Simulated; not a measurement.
Computed with DFT PBE, scalar-relativistic, plane waves, PAW. All cells share a 420 eV cutoff and Γ-centred k meshes spaced about 0.3 Å⁻¹ or finer (0.25 for metals, 2π included). No spin polarisation.

Structures of SiSn7, relaxed with PBE:

A.

Space group P-42m (No. 111). a = 8.159 Å, b = 8.159 Å, c = 3.224 Å, α = 90.00°, β = 90.00°, γ = 90.00°
```csv
atom,site,symmetry,x,y,z
Si,1a,-42m,0.0000,0.0000,0.0000
Sn,1d,-42m,0.5000,0.5000,0.0000
Sn,4n,..m,0.7654,0.2346,0.7864
Sn,2f,222.,0.5000,0.0000,0.5000
```

B.

Space group P-43m (No. 215). a = 6.505 Å, b = 6.505 Å, c = 6.505 Å, α = 90.00°, β = 90.00°, γ = 90.00°
```json
{"atom": "Si", "site": "1a", "symmetry": "-43m", "x": "0.0000", "y": "0.0000", "z": "0.0000"}
{"atom": "Sn", "site": "3c", "symmetry": "-42.m", "x": "0.0000", "y": "0.5000", "z": "0.5000"}
{"atom": "Sn", "site": "4e", "symmetry": ".3m", "x": "0.2385", "y": "0.7615", "z": "0.7615"}
```

C.

Space group P-4m2 (No. 115). a = 5.806 Å, b = 5.806 Å, c = 6.397 Å, α = 90.00°, β = 90.00°, γ = 90.00°
| atom | site | symmetry | x | y | z |
| --- | --- | --- | --- | --- | --- |
| Si | 1a | -4m2 | 0.0000 | 0.0000 | 0.0000 |
| Sn | 2g | 2mm. | 0.5000 | 0.0000 | 0.9145 |
| Sn | 2f | 2mm. | 0.5000 | 0.5000 | 0.7525 |
| Sn | 2g | 2mm. | 0.5000 | 0.0000 | 0.4018 |
| Sn | 1d | -4m2 | 0.0000 | 0.0000 | 0.5000 |

With PBE the energies per atom relative to A are: B −76 meV, C +19 meV.

Problem. Does r2SCAN, as single points on these cells at 500 eV, keep the order?

Solution. The order stays B < A < C.

| cell | group | coarse PBE screen (meV/atom, to 10) | PBE, fine mesh (meV/atom) | r2SCAN at the PBE cell (meV/atom) | r2SCAN pressure (GPa) | gap PBE (eV) | gap r2SCAN (eV) |
| --- | --- | --- | --- | --- | --- | --- | --- |
| A | P-42m | 0 | 0 | 0 | -1.4 | 0.00 | 0.00 |
| B | P-43m | -90 | -76 | -161 | -1.6 | 0.00 | 0.00 |
| C | P-4m2 | -60 | 19 | 21 | -1.5 | 0.00 | 0.00 |

Energies count from A, gaps are read on the mesh, and pressure is positive in compression.

Even the lowest cell shown lies +0.06 eV/atom against the elements' standard structures at this level. The k mesh leaves some 4 meV/atom of noise in the energy of each metallic cell. The zero gap of P-43m may come from the functional, which often closes small gaps. With atoms moved at random, B came back. A and C had no clear such test and can be saddle points.

Wall-clock times, where recorded: r2SCAN single point (3 runs, 8 atoms), 64 to 92 s each on one thread; PBE cell relaxation (3 runs, 8 atoms), 2 to 6.2 min each on one thread; PBE phonon run, 7.2 min on 3 threads. They ran on Intel Xeon Platinum 8259CL (Skylake/Cascade Lake). Launch command of the longest: `dft run input.yaml --threads 3 --pin off --max-ram 7680MiB --backend cpu --events-out ev --progress --plain --runs-dir out`. This isn't a like-for-like benchmark. The hosts were shared with other jobs. The program was a development build.
